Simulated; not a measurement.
**Site preference of a vacancy of N in random wurtzite alloy of AlN and GaN (72 atoms)**

Aim: make a vacancy of N at several sites of random wurtzite alloy of AlN and GaN (72 atoms), relax each, and compare their energies.

Main program and level: unnamed code; Kohn-Sham DFT, PBEsol, PAW (set soft_1), plane waves.

## (1) The structure

The cell holds 72 atoms: 22 Ga, 36 N and 14 Al. Its edges and angles: a = 9.477 Å, b = 9.477 Å, c = 10.212 Å, α = 90.0°, β = 90.0°, γ = 120.0°. It derives from AlN (wurtzite) and GaN, repeated 3×3×2. Wurtzite AlN, 3 x 3 x 2 conventional cells, 22 of 36 Al sites given to Ga at random (x = 0.611), lattice by Vegard's rule (a = 3.159 Å, c = 5.106 Å); not relaxed, displaced by a Gaussian of 0.02 Å.

Structure file:

```xyz
72
Lattice="9.4773 0.0000 0.0000 -4.7386 8.2076 0.0000 0.0000 0.0000 10.2122" Properties=species:S:1:pos:R:3 pbc="T T T"
Ga    0.0066    0.0172    0.0108
N    -0.0149    1.8474    0.6221
Al   -0.0002    1.8234    2.5340
N     9.4392    0.0129    3.1597
Ga    0.0061    0.0131    5.0972
N    -0.0258    1.8421    5.7284
Al   -0.0129    1.8382    7.6311
N     0.0059    0.0387    8.2678
Ga    7.8772    2.7608    0.0045
N    -1.6239    4.5330    0.6202
Ga   -1.5978    4.5523    2.5378
N     7.8807    2.7459    3.1789
Ga   -1.5839    2.7721    5.0701
N    -1.5838    4.5534    5.7358
Al   -1.6041    4.5317    7.6584
N     7.8855    2.7493    8.2701
Ga    6.2909    5.4579   10.1852
N    -3.1556    7.2850    0.6009
Al   -3.1782    7.2992    2.5918
N     6.2977    5.4547    3.1646
Ga    6.2744    5.4492    5.1323
N    -3.1547    7.2939    5.7466
Ga   -3.1328    7.3056    7.6498
N    -3.1600    5.5017    8.2483
Al    3.1908    0.0086    0.0056
N     3.1821    1.8281    0.6122
Al    3.1575    1.8634    2.5346
N    -1.5992    8.1979    3.1898
Ga   -1.5673    8.1917    5.1270
N     3.1765    1.8004    5.7050
Al    3.1682    1.8222    7.6493
N     3.1442    0.0002    8.2982
Al    1.6152    2.7298   10.2061
N     1.5788    4.5819    0.6322
Al    1.5902    4.5333    2.5438
N     1.5733    2.7645    3.2012
Ga    1.5984    2.7545    5.1281
N     1.5988    4.6141    5.7208
Ga    1.6195    4.5926    7.6782
N     1.5902    2.7553    8.2466
Ga   -0.0345    5.4696   10.2006
N    -0.0010    7.2951    0.6682
Ga   -0.0135    7.2732    2.5538
N    -0.0141    5.4705    3.1661
Al   -0.0045    5.4627    5.1088
N    -0.0305    7.2902    5.7400
Ga    0.0065    7.3181    7.6470
N     0.0199    5.4965    8.2695
Ga    6.3374    0.0281    0.0183
N     6.3318    1.8480    0.5860
Ga    6.3322    1.8256    2.5362
N     1.6039    8.1924    3.1902
Ga    6.3116    0.0311    5.1329
N     6.2775    1.8534    5.7507
Ga    6.3702    1.8103    7.6948
N     6.3192    0.0287    8.2794
Al    4.7312    2.7334   10.1944
N     4.7288    4.5610    0.6419
Al    4.7209    4.5428    2.5443
N     4.7518    2.7298    3.1583
Ga    4.7265    2.7302    5.0738
N     4.7425    4.5813    5.7328
Al    4.7207    4.5542    7.6476
N     4.7290    2.7213    8.2923
Ga    3.1492    5.4703    0.0161
N     3.1621    7.3550    0.6159
Ga    3.1569    7.2757    2.5471
N     3.1779    5.4634    3.1692
Al    3.1872    5.4246    5.1352
N     3.1845    7.2891    5.6863
Ga    3.1498    7.3019    7.6464
N     3.1405    5.4637    8.2779
```

What the set-up can't give: Sampling is at Γ alone, for a cell whose shortest periodic width is 8 Å.

## (2) Single point at the start

A single point comes first, to see the forces before anything moves.

Contents of input.yaml:

```yaml
crystal:
  lattice:
    - [9.4773, 0.0, 0.0]
    - [-4.73865, 8.20758, 0.0]
    - [0.0, 0.0, 10.2122]
  atoms:
    - { symbol: Ga, position: [0.00175, 0.0021, 0.00106] }
    - { symbol: "N", position: [0.11097, 0.22509, 0.06092] }
    - { symbol: Al, position: [0.11106, 0.22216, 0.24813] }
    - { symbol: "N", position: [0.99677, 0.00157, 0.3094] }
    - { symbol: Ga, position: [0.00144, 0.0016, 0.49913] }
    - { symbol: "N", position: [0.1095, 0.22444, 0.56094] }
    - { symbol: Al, position: [0.11062, 0.22396, 0.74725] }
    - { symbol: "N", position: [0.00298, 0.00471, 0.8096] }
    - { symbol: Ga, position: [0.99935, 0.33637, 0.00044] }
    - { symbol: "N", position: [0.1048, 0.55229, 0.06073] }
    - { symbol: Ga, position: [0.10873, 0.55464, 0.24851] }
    - { symbol: "N", position: [0.99881, 0.33456, 0.31128] }
    - { symbol: Ga, position: [0.00175, 0.33775, 0.49647] }
    - { symbol: "N", position: [0.11028, 0.55478, 0.56166] }
    - { symbol: Al, position: [0.10681, 0.55213, 0.74993] }
    - { symbol: "N", position: [0.99953, 0.33497, 0.80983] }
    - { symbol: Ga, position: [0.99628, 0.66498, 0.99736] }
    - { symbol: "N", position: [0.11083, 0.88759, 0.05884] }
    - { symbol: Al, position: [0.10931, 0.88932, 0.25379] }
    - { symbol: "N", position: [0.9968, 0.66459, 0.30988] }
    - { symbol: Ga, position: [0.99401, 0.66392, 0.50257] }
    - { symbol: "N", position: [0.11147, 0.88868, 0.56272] }
    - { symbol: Ga, position: [0.1145, 0.89011, 0.74908] }
    - { symbol: "N", position: [0.00173, 0.67032, 0.80769] }
    - { symbol: Al, position: [0.3372, 0.00105, 0.00055] }
    - { symbol: "N", position: [0.44713, 0.22273, 0.05995] }
    - { symbol: Al, position: [0.44668, 0.22704, 0.24819] }
    - { symbol: "N", position: [0.33067, 0.99882, 0.31235] }
    - { symbol: Ga, position: [0.33366, 0.99806, 0.50205] }
    - { symbol: "N", position: [0.44485, 0.21936, 0.55865] }
    - { symbol: Al, position: [0.4453, 0.22201, 0.74904] }
    - { symbol: "N", position: [0.33177, 2.0e-05, 0.81258] }
    - { symbol: Al, position: [0.33672, 0.33259, 0.9994] }
    - { symbol: "N", position: [0.44571, 0.55825, 0.06191] }
    - { symbol: Al, position: [0.44396, 0.55233, 0.24909] }
    - { symbol: "N", position: [0.33442, 0.33682, 0.31347] }
    - { symbol: Ga, position: [0.33646, 0.3356, 0.50215] }
    - { symbol: "N", position: [0.44978, 0.56217, 0.56019] }
    - { symbol: Ga, position: [0.45066, 0.55956, 0.75187] }
    - { symbol: "N", position: [0.33564, 0.3357, 0.80752] }
    - { symbol: Ga, position: [0.32956, 0.66641, 0.99886] }
    - { symbol: "N", position: [0.4443, 0.88882, 0.06543] }
    - { symbol: Ga, position: [0.44166, 0.88616, 0.25007] }
    - { symbol: "N", position: [0.33177, 0.66652, 0.31003] }
    - { symbol: Al, position: [0.33231, 0.66557, 0.50026] }
    - { symbol: "N", position: [0.4409, 0.88823, 0.56207] }
    - { symbol: Ga, position: [0.4465, 0.89163, 0.74881] }
    - { symbol: "N", position: [0.33695, 0.66969, 0.80977] }
    - { symbol: Ga, position: [0.6704, 0.00342, 0.00179] }
    - { symbol: "N", position: [0.78068, 0.22516, 0.05738] }
    - { symbol: Ga, position: [0.77936, 0.22243, 0.24835] }
    - { symbol: "N", position: [0.66831, 0.99815, 0.31239] }
    - { symbol: Ga, position: [0.66786, 0.00379, 0.50262] }
    - { symbol: "N", position: [0.77528, 0.22582, 0.56312] }
    - { symbol: Ga, position: [0.78243, 0.22056, 0.75349] }
    - { symbol: "N", position: [0.66852, 0.0035, 0.81074] }
    - { symbol: Al, position: [0.66573, 0.33303, 0.99826] }
    - { symbol: "N", position: [0.77682, 0.55571, 0.06286] }
    - { symbol: Al, position: [0.77487, 0.55349, 0.24914] }
    - { symbol: "N", position: [0.66769, 0.3326, 0.30927] }
    - { symbol: Ga, position: [0.66504, 0.33264, 0.49684] }
    - { symbol: "N", position: [0.7795, 0.55818, 0.56137] }
    - { symbol: Al, position: [0.77555, 0.55488, 0.74887] }
    - { symbol: "N", position: [0.66476, 0.33156, 0.812] }
    - { symbol: Ga, position: [0.66553, 0.66649, 0.00158] }
    - { symbol: "N", position: [0.78171, 0.89612, 0.06031] }
    - { symbol: Ga, position: [0.77633, 0.88646, 0.24942] }
    - { symbol: "N", position: [0.66814, 0.66565, 0.31033] }
    - { symbol: Al, position: [0.66676, 0.66092, 0.50285] }
    - { symbol: "N", position: [0.78006, 0.88809, 0.55681] }
    - { symbol: Ga, position: [0.77718, 0.88965, 0.74875] }
    - { symbol: "N", position: [0.66422, 0.66569, 0.81059] }
kpoints:
  mp_grid: { grid: [1, 1, 1] }
hamiltonian:
  xc: pbesol
  pseudopotentials: { kind: paw, paw: { folder: soft_1 }, xc_functional: pbe }
scf:
  occupations: { method: fixed }
output:
  forces: true
```

Launch:

```
$ dft run input.yaml --threads 4 --pin off --max-ram 8192MiB --backend cpu --events-out ev --progress --plain --runs-dir out
```

Numbers of over 12 decimals in the logs are rounded to 6 here.

The log of the run:

```text
Engine: dft, x86_64-unknown-linux-gnu
Pseudopotentials: kind: paw
Pseudopotential: Ga, paw, valence charge 13, recommended cutoff 420 eV (normal), soft_1/Ga.paw
Pseudopotential: N, paw, valence charge 5, recommended cutoff 420 eV (normal), soft_1/N.paw
Pseudopotential: Al, paw, valence charge 3, recommended cutoff 420 eV (normal), soft_1/Al.paw
Functional definition: PBEsol
  exchange = pbesol_x
  correlation = pbesol_c
Crystal: 72 atoms, lattice volume = 794.363 Å³
Basis set: ecut = 420 eV, 15467 PW (Γ), exchange–correlation on 128×128×144 points (8 copies of the dense FFT grid, shifted against one another)
Bands: 326, of which v1, the nominal top of the filled ones, is band 254 counted from 1 (253 counted from 0)
Symmetry: 1 space group operations
Space group: P1 (ITA 1), of the structure as read, at distance tolerance 9.3e-5 Å
k-points: 1
Non-local potential: Ga, projectors of the file, l = 0: 2, l = 1: 2, l = 2: 3, l = 3: 1
Non-local potential: N, projectors of the file, l = 0: 2, l = 1: 2, l = 2: 1
Non-local potential: Al, projectors of the file, l = 0: 2, l = 1: 2, l = 2: 1
PAW form: soft (Blöchl's): semilocal exchange-correlation on the pseudo side does not see the compensation charge
PAW frozen core: Ga, regenerated for the run's functional, and the local potential with it (the file was generated under x = pbe(κ = 0.804, μ = 0.219515), c = pbe(β = 0.066725))
PAW frozen core: N, regenerated for the run's functional, and the local potential with it (the file was generated under x = pbe(κ = 0.804, μ = 0.219515), c = pbe(β = 0.066725))
PAW frozen core: Al, regenerated for the run's functional, and the local potential with it (the file was generated under x = pbe(κ = 0.804, μ = 0.219515), c = pbe(β = 0.066725))
PAW one-centre angular grid: Ga, 590 points (default); XC on 64 Gauss nodes
PAW one-centre angular grid: N, 110 points (default); XC on 64 Gauss nodes
PAW one-centre angular grid: Al, 110 points (default); XC on 64 Gauss nodes
Initial density: superposition of atomic densities (chi_scale 0.1, normalization cell, long waves kept (reshape's long-wave potential 0.35 eV rms))
Initial wavefunctions: pseudopotential atomic-orbital guess
Functional: x = pbesol(κ = 0.804, μ = 0.123457), c = pbesol(β = 0.046)
SCF iter   1: F=—  HF=-103412.531835 eV  |F-HF|=—  |Δ(HF+E_count)|=         —  Δρ=1.18e-1  dr2=1.08e2  ethr=3.10e-3  ⟨swp⟩=4.0  Hψ=886  notcnv=0  defer=69
preconditioner: auto → Resta (q_TF=auto, 2.532 Å⁻¹)  ε∞=4.2  [insulator: Δε(μ)=3.558 eV  Ē_g=16.581 eV  n_scr=212 (ndim 8)  ℏωp=29.7 eV  f_vac=0.000  ε∞_Penn≈4.2]
SCF iter   2: F=—  HF=-103382.997406 eV  |F-HF|=—  |Δ(HF+E_count)|=    2.95e1  Δρ=4.77e-2  dr2=1.13e1  ethr=3.10e-3  ⟨swp⟩=3.0  Hψ=600  notcnv=0  defer=68
SCF iter   3: F=—  HF=-103380.132613 eV  |F-HF|=—  |Δ(HF+E_count)|=    2.86e0  Δρ=1.95e-2  dr2=2.26e0  ethr=2.23e-3  ⟨swp⟩=3.0  Hψ=265  notcnv=0  defer=70
SCF iter   4: F=—  HF=-103379.602868 eV  |F-HF|=—  |Δ(HF+E_count)|=   5.30e-1  Δρ=2.67e-3  dr2=4.94e-2  ethr=4.46e-4  ⟨swp⟩=4.0  Hψ=602  notcnv=0  defer=69
SCF iter   5: F=—  HF=-103379.632208 eV  |F-HF|=—  |Δ(HF+E_count)|=   2.93e-2  Δρ=2.31e-3  dr2=2.28e-2  ethr=9.73e-6  ⟨swp⟩=3.0  Hψ=516  notcnv=0  defer=70
SCF iter   6: F=—  HF=-103379.623497 eV  |F-HF|=—  |Δ(HF+E_count)|=   8.71e-3  Δρ=3.68e-4  dr2=8.86e-4  ethr=4.48e-6  ⟨swp⟩=2.0  Hψ=515  notcnv=0  defer=70
SCF iter   7: F=—  HF=-103379.623839 eV  |F-HF|=—  |Δ(HF+E_count)|=   3.42e-4  Δρ=1.63e-4  dr2=2.12e-4  ethr=1.74e-7  ⟨swp⟩=2.0  Hψ=514  notcnv=0  defer=70
SCF iter   8: F=—  HF=-103379.623860 eV  |F-HF|=—  |Δ(HF+E_count)|=   2.09e-5  Δρ=8.11e-5  dr2=5.18e-5  ethr=4.18e-8  ⟨swp⟩=2.0  Hψ=514  notcnv=0  defer=68
SCF iter   9: F=—  HF=-103379.624013 eV  |F-HF|=—  |Δ(HF+E_count)|=   1.53e-4  Δρ=1.94e-5  dr2=2.91e-6  ethr=1.02e-8  ⟨swp⟩=2.0  Hψ=434  notcnv=0  defer=69
SCF iter  10: F=—  HF=-103379.624014 eV  |F-HF|=—  |Δ(HF+E_count)|=   1.46e-6  Δρ=1.30e-5  dr2=1.34e-6  ethr=5.72e-10  ⟨swp⟩=2.0  Hψ=514  notcnv=0  defer=69
SCF iter  11: F=-103379.624014 eV  HF=-103379.624014 eV  |F-HF|=2.26e-8  |Δ(HF+E_count)|=   2.83e-7  Δρ=2.07e-6  dr2=2.03e-8  ethr=1.97e-11  ⟨swp⟩=2.0  Hψ=1097  notcnv=0
SCF 1 converged in 11 iterations: F = -103379.624014 eV  dr2 = 2.03e-8
  greatest PAW one-centre occupation: 0.996 electrons in one spin orbital (limit 2), on the Ga atom at site 38 (counted from 0), in its partial waves of l = 2
SCF converged after 11 iterations
Free energy (F): -103379.624014 eV
Harris-Foulkes:  -103379.624014 eV  (|F-HF|=2.26e-8)
Internal energy: -103379.624014 eV  (E = F + TS)
E sigma→0 (E₀):  -103379.624014 eV
Fermi energy:    8.759710 eV
--- Per-component energies (eV) ---
  E_band       = -65.625374
  E_kinetic    = 7491.087100
  E_local      = -42747.266917  (includes V_loc(G=0)·N_el)
  E_nonlocal   = -553.827577
  E_hartree    = 25030.351124
  E_xc         = -4039.835416
  E_vxc        = -4365.164945  (∫ρ·V_xc dr)
  E_paw        = -53901.738767  (= ΣΔE_a)
  E_vpaw       = -9951.188840  (= ΣTr[D̂ρ^β])
  E_aug_tail   = 0.026673  (compensation charges beyond the density's cutoff)
  E_ewald      = -34678.685279
  E_core_change = 20.265045  (= ΣΔE_core)
  E_smearing   = -0.000000  (= −TS)
  E_closure    = 0.000000  (closes the sum)
  Σ components = -103379.624014   (vs F -103379.624014, Δ=0.00e0)
--- Forces (eV/Å), atoms counted from 1 ---
  atom   1  Ga     0.26359546    -0.00951260    -0.44417956
  atom   2  N      1.15331962     0.53542501     0.43017405
  atom   3  Al    -0.19231856     0.17114468     0.47871340
  atom   4  N      1.30648216     0.45353725    -0.46261141
  atom   5  Ga     0.00261984     0.01744932     0.02655344
  atom   6  N      0.41879672     0.08569178     0.49956579
  atom   7  Al     0.25816816     0.08375026     0.47509577
  atom   8  N     -0.19200651     0.33601661    -0.21437528
  atom   9  Ga     0.55190574    -0.47811445    -0.41823572
  atom  10  N      0.38614081     0.73641470    -0.18997898
  atom  11  Ga    -0.00529892     0.35996902     0.32758843
  atom  12  N      0.99076246    -0.56785637    -0.79645150
  atom  13  Ga    -0.36352315    -0.54699485     0.58295006
  atom  14  N      0.58694424     0.66937486     0.47962038
[...]
atom  71  Ga     0.48207797     0.12624722    -0.09821085
  atom  72  N      1.60296049     0.26047362     0.04748005
  max |Σ_I F_I| component: 3.40e-5 eV/Å
```

The job ended after 3.5 s (4 threads of AMD EPYC 9B45 (Zen 5), shared host; peak memory 1.1 GiB).

The r.m.s. force at the start is 0.56 eV/Å.

## (3) Relaxation

With the cell held, the atoms are moved downhill towards a nearby minimum.

Contents of input.yaml:

```yaml
crystal:
  lattice:
    - [9.4773, 0.0, 0.0]
    - [-4.73865, 8.20758, 0.0]
    - [0.0, 0.0, 10.2122]
  atoms:
    [... the 72 atom lines of step 2 ...]
kpoints:
  mp_grid: { grid: [1, 1, 1] }
hamiltonian:
  xc: pbesol
  pseudopotentials: { kind: paw, paw: { folder: soft_1 }, xc_functional: pbe }
scf:
  occupations: { method: fixed }
output:
  forces: true
relax:
  f_tol: 0.05
  max_steps: 120
```

The log of the run:

```text
[...]
Crystal: 72 atoms, lattice volume = 794.363 Å³
Basis set: ecut = 420 eV, 15467 PW (Γ), exchange–correlation on 128×128×144 points (8 copies of the dense FFT grid, shifted against one another)
Bands: 326, of which v1, the nominal top of the filled ones, is band 254 counted from 1 (253 counted from 0)
Symmetry: 1 space group operations
[...]
k-points: 1
[...]
SCF iter   1: F=—  HF=-103412.531835 eV  |F-HF|=—  |Δ(HF+E_count)|=         —  Δρ=1.18e-1  dr2=1.08e2  ethr=3.10e-3  ⟨swp⟩=4.0  Hψ=886  notcnv=0  defer=69
[...]
SCF iter   7: F=—  HF=-103379.623971 eV  |F-HF|=—  |Δ(HF+E_count)|=   3.30e-4  Δρ=1.64e-4  dr2=2.14e-4  ethr=1.75e-7  ⟨swp⟩=2.0  Hψ=514  notcnv=0  defer=70
SCF iter   8: F=-103379.623990 eV  HF=-103379.624009 eV  |F-HF|=1.90e-5  |Δ(HF+E_count)|=   3.82e-5  Δρ=8.10e-5  dr2=5.18e-5  ethr=1.23e-8  ⟨swp⟩=2.0  Hψ=951  notcnv=0
SCF 1 converged in 8 iterations: F = -103379.623990 eV  dr2 = 5.18e-5
[...]
relax step   1: F+E_penalty+E_count = -103379.62398988 eV  Δ(F+E_penalty+E_count) = +0.000e0 eV  max|allowed force component| = 1.603e0 eV/Å  Δτ_max = 0.0000 Å  (8 SCF iters, dr2 threshold 6.25e-5 eV, accepted)
[...]
relax step   2: F+E_penalty+E_count = -103380.76136681 eV  Δ(F+E_penalty+E_count) = -1.137e0 eV  max|allowed force component| = 8.527e-1 eV/Å  Δτ_max = 0.0558 Å  (6 SCF iters, dr2 threshold 1.00e-4 eV, accepted)
[...]
relax step   3: F+E_penalty+E_count = -103381.13070638 eV  Δ(F+E_penalty+E_count) = -3.693e-1 eV  max|allowed force component| = 3.417e-2 eV/Å  Δτ_max = 0.0442 Å  (6 SCF iters, dr2 threshold 4.54e-5 eV, accepted)
[...]
relax step   4: F+E_penalty+E_count = -103381.13070747 eV  Δ(F+E_penalty+E_count) = -1.097e-6 eV  max|allowed force component| = 3.411e-2 eV/Å  Δτ_max = 0.0000 Å  (4 SCF iters, accepted)
SCF converged after 4 iterations
Free energy (F): -103381.130707 eV
[...]
Internal energy: -103381.130707 eV  (E = F + TS)
E sigma→0 (E₀):  -103381.130707 eV
Fermi energy:    8.688885 eV
[...]
Σ components = -103381.130707   (vs F -103381.130707, Δ=0.00e0)
--- Forces (eV/Å), atoms counted from 1 ---
  atom   1  Ga     0.01509854     0.01476275     0.01302553
  atom   2  N     -0.02069344    -0.02915752    -0.01419149
  atom   3  Al     0.01464322     0.00510895    -0.01547776
  atom   4  N     -0.01040479    -0.00626075    -0.00504370
[...]
atom  72  N      0.01224792     0.01079851     0.00803453
  max |Σ_I F_I| component: 3.67e-5 eV/Å
--- Relaxed structure (4 steps of the walk, 4 accepted, 0 SCFs on fresh bases) ---
  F+E_penalty+E_count = -103381.13070747 eV   max|allowed force component| = 3.411e-2 eV/Å
  atoms:
    - { symbol: Ga, position: [0.00216888, 0.00170813, 0.000553394] }
    - { symbol: N, position: [0.116346, 0.225787, 0.063590] }
    - { symbol: Al, position: [0.112979, 0.223080, 0.249638] }
    - { symbol: N, position: [1.005583, 0.0035214, 0.306775] }
[...]
- { symbol: N, position: [0.668508, 0.664534, 0.809489] }
```

It took 7.8 s on 4 threads; peak memory 1.1 GiB.

The relaxation converged after 4 steps, 1.51 eV below its start, with a largest force component of 0.034 eV/Å.

(Continued in part 2 of 2.)

[Logs are printed without paths, hosts, clocks, repeated set-up lines and the standing remarks that a program may print on its own settings, such as how far it seeks lower states.]

[Hosts, paths, dates, database ids (printed as entryN), source tags and the programs' standing remarks are cut or masked in the printed files.]
